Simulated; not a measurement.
Level of theory: DFT PBE, scalar-relativistic, plane waves, PAW. All cells share a 420 eV cutoff and Γ-centred k meshes spaced at most about 0.3 Å⁻¹ (about 0.25 or finer for metals, 2π included). No spin polarisation.

All energies are static (0 K, no zero-point motion).

Two relaxed structures of SnGe2:

A.

Space group P-3m1 (No. 164). a = 4.292 Å, b = 4.292 Å, c = 10.533 Å, α = 90.00°, β = 90.00°, γ = 120.00°
| atom | site | symmetry | x | y | z |
| --- | --- | --- | --- | --- | --- |
| Sn | 2c | 3m. | 0.0000 | 0.0000 | 0.8636 |
| Ge | 2d | 3m. | 0.3333 | 0.6667 | 0.5363 |
| Ge | 2d | 3m. | 0.6667 | 0.3333 | 0.2266 |

B.

Space group P-3m1 (No. 164). a = 4.293 Å, b = 4.293 Å, c = 10.548 Å, α = 90.00°, β = 90.00°, γ = 120.00°
```tsv
atom	site	symmetry	x	y	z
Sn	2d	3m.	0.6667	0.3333	0.2081
Ge	2d	3m.	0.3333	0.6667	0.5364
Ge	2c	3m.	0.0000	0.0000	0.8821
```

Question: Which arrangement of the elements on these sites is preferred, and by what margin?

Answer: A is lower, by 8 meV/atom. The two share one framework of sites and differ in which element sits where. A has Sn and Ge ordered on diamond sites, space group P-3m1 (No. 164), 28.0 Å³/atom and no gap on its mesh; B has Sn and Ge ordered on diamond sites, space group P-3m1 (No. 164), 28.1 Å³/atom and no gap. Counting Ge atoms around Sn (those within 1.25 times the shortest such distance or 1.15 times the sum of covalent radii, 1.27 where that leaves under three), A has Sn 3 and B has Sn 4. Even the lower one lies +0.04 eV/atom against the reference forms of the elements (uncorrected), so neither is stable at this level. In A, Sn is surrounded by 3 Ge at 2.65 Å and 1 Sn at 2.87 Å; around Ge on its first site lie 4 Ge at 2.50–2.59 Å; Ge on its second site is surrounded by 1 Ge at 2.50 Å and 3 Sn at 2.65 Å. In B, Sn is surrounded by 4 Ge at 2.65–2.70 Å; around Ge on its first site lie 3 Ge at 2.59 Å and 1 Sn at 2.70 Å; around Ge on its second site lie 1 Ge at 2.49 Å and 3 Sn at 2.65 Å. Both come from invented guesses.

The k mesh leaves some 4 meV/atom of noise in the energy of each metallic cell. The zero gap of P-3m1 at 28.0 Å³/atom, P-3m1 at 28.1 Å³/atom may come from the functional, which often closes small gaps.
